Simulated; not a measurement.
## Two states of VF$_{3}$

```
CELL_PARAMETERS angstrom
0.00000 3.96372 3.96372
3.96372 0.00000 3.96372
3.96372 3.96372 0.00000
ATOMIC_POSITIONS crystal
V 0.00000 0.00000 0.00000
V 0.50000 0.50000 0.50000
F 0.75000 0.25000 0.25000
F 0.25000 0.75000 0.75000
F 0.25000 0.75000 0.25000
F 0.75000 0.25000 0.75000
F 0.25000 0.25000 0.75000
F 0.75000 0.75000 0.25000
```

Method: PBE, with U_eff = 5.87 eV on V d (all-electron-ortho-atomic projectors); PAW, plane waves to 420 eV, 5×5×5 Γ-centred mesh, gaussian occupations (width 0.0273 eV), atoms fixed.

State A: V1 up, V2 down (collinear spin). State B: V1 up, V2 up (collinear spin).

Q: Which state is lower, and how do they differ?

A: State A is lower by 2.0 meV an atom at zero smearing.

```tsv
state	free energy (meV/atom)	largest moment in a small sphere (μB)	net moment (μB/cell)	gap on mesh (eV)	pressure (GPa)	largest force (eV/Å)
A	0.0	1.58	0.00	3.92	-1.3	0.00
B	2.0	1.58	4.00	3.54	-1.2	0.01
```

Origin: a known structure type with other elements, at an estimated volume, so it need not be a known compound. Caveats: an odd or shifted mesh can miss the band edges, so this level's true gap may be smaller.

Of two timed runs behind this (inputs of 8 atoms), the shorter took 2.2 min of wall time and the longer 2.3 min, on one thread (processor not recorded). The program was a development build.
